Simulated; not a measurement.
## Polymorphs of Zn₅Ge₂O

Method: DFT PBE, scalar-relativistic, plane waves, PAW. Settings: cutoff 420 eV, Γ-centred meshes spaced at most about 0.3 Å⁻¹, and about 0.25 Å⁻¹ or finer for metals (2π included), Gaussian smearing. No spin polarisation.

Energies over the elements count from the elements' standard structures at the same level (O₂ as a molecule), with no fitted energy shifts.

These are static total energies at zero pressure. Larger cells and other orderings weren't all tried, so the list isn't exhaustive. The zero gap of P-3m1 may come from the functional, which often closes small gaps.

Invented guesses were relaxed alike, and ends that match in structure were merged. ΔE counts from the first row. Coordination counts Ge or Zn atoms around O (for each partner element, those within 1.25 times its shortest distance or 1.15 times the sum of covalent radii, where it is the nearest in units of that sum or under 1.3). The ends were matched against large subsets of the Crystallography Open Database and the Materials Project, so a missing match doesn't prove that a structure is unreported.

```
#                         reached from  type and space group  atoms  Å³/atom  coordination  ΔE (meV/atom)  gap on mesh (eV)  in databases
1  a cell proposed by chemical analogy       P-3m1 (No. 164)      8     15.4           O 6              0              0.00      no match
2                    Na5LiN2 type (C2)            C2 (No. 5)      8     18.1           O 3             21              0.00      no match
3                 K2AlF5 type (P4/mmm)      P4/mmm (No. 123)      8     16.5           O 6             96              0.00      no match
4                          random cell      P4/mmm (No. 123)      8     17.4           O 2            173              0.00      no match
```

The lowest: Space group P-3m1 (No. 164), trigonal, a = 3.048 Å, c = 15.314 Å. Around Zn on a site of symmetry 3m lie 3 O at 2.18 Å and 3 Ge at 2.77 Å; Zn on a second site of symmetry 3m is surrounded by 3 Zn at 2.68 Å, 3 Ge at 2.83 Å and 6 Zn at 3.05 Å; around Zn on a site of symmetry -3m lie 6 Zn at 2.68 Å and 6 Zn at 3.05 Å; Ge is surrounded by 6 Zn at 2.77–2.83 Å and 6 Ge at 3.05 Å; O is surrounded by 6 Zn at 2.18 Å. Its energy over the elements is −0.16 eV/atom. Whether it is stable depends on the other phases of the system, which aren't compared here. An observed structure of this formula, if there is one, may be missing.

```cif
data_structure
_symmetry_space_group_name_H-M 'P 1'
_symmetry_Int_Tables_number 1
_cell_length_a 3.0483
_cell_length_b 3.0483
_cell_length_c 15.3144
_cell_angle_alpha 90.000
_cell_angle_beta 90.000
_cell_angle_gamma 120.000
_cell_volume 123.24
loop_
_atom_site_label
_atom_site_type_symbol
_atom_site_fract_x
_atom_site_fract_y
_atom_site_fract_z
_atom_site_occupancy
Zn1 Zn 0.66667 0.33333 0.91590 1
Zn2 Zn 0.33333 0.66667 0.08410 1
Zn3 Zn 0.33333 0.66667 0.36838 1
Zn4 Zn 0.66667 0.33333 0.63162 1
Zn5 Zn 0.00000 0.00000 0.50000 1
Ge1 Ge 0.66667 0.33333 0.22399 1
Ge2 Ge 0.33333 0.66667 0.77601 1
O1 O 0.00000 0.00000 0.00000 1
```

The second: Space group C2 (No. 5), monoclinic, a = 8.736 Å, b = 6.718 Å, c = 5.150 Å, β = 107.0°. Around Zn on a site of symmetry 2 lie 2 Ge at 2.45 Å, 2 O at 2.64 Å and 3 Zn at 2.98–3.04 Å; Zn on a second site of symmetry 2 is surrounded by 1 O at 1.94 Å, 2 Ge at 2.57 Å and 4 Zn at 2.85 Å; Ge has 5 Zn at 2.45–2.65 Å; around O lie 3 Zn at 1.94–1.97 Å and 2 Zn at 2.64 Å; 2 more sites not described. Counting Ge or Zn atoms around O, the first has O 6 and the second has O 3. Cells relaxed within their symmetry can be saddle points.

```cif
data_structure
_symmetry_space_group_name_H-M 'P 1'
_symmetry_Int_Tables_number 1
_cell_length_a 5.5101
_cell_length_b 5.5101
_cell_length_c 5.1501
_cell_angle_alpha 103.437
_cell_angle_beta 103.437
_cell_angle_gamma 75.126
_cell_volume 144.49
loop_
_atom_site_label
_atom_site_type_symbol
_atom_site_fract_x
_atom_site_fract_y
_atom_site_fract_z
_atom_site_occupancy
Zn1 Zn 0.78639 0.21361 0.50000 1
Zn2 Zn 0.41068 0.58932 0.00000 1
Zn3 Zn 0.22963 0.77037 0.50000 1
Zn4 Zn 0.04642 0.36770 0.12308 1
Zn5 Zn 0.63230 0.95358 0.87692 1
Ge1 Ge 0.96637 0.59228 0.69988 1
Ge2 Ge 0.40772 0.03363 0.30012 1
O1 O 0.69949 0.30051 0.00000 1
```

Some structure types and database cells were kept out of the candidates from the start, so a known form may be missing.
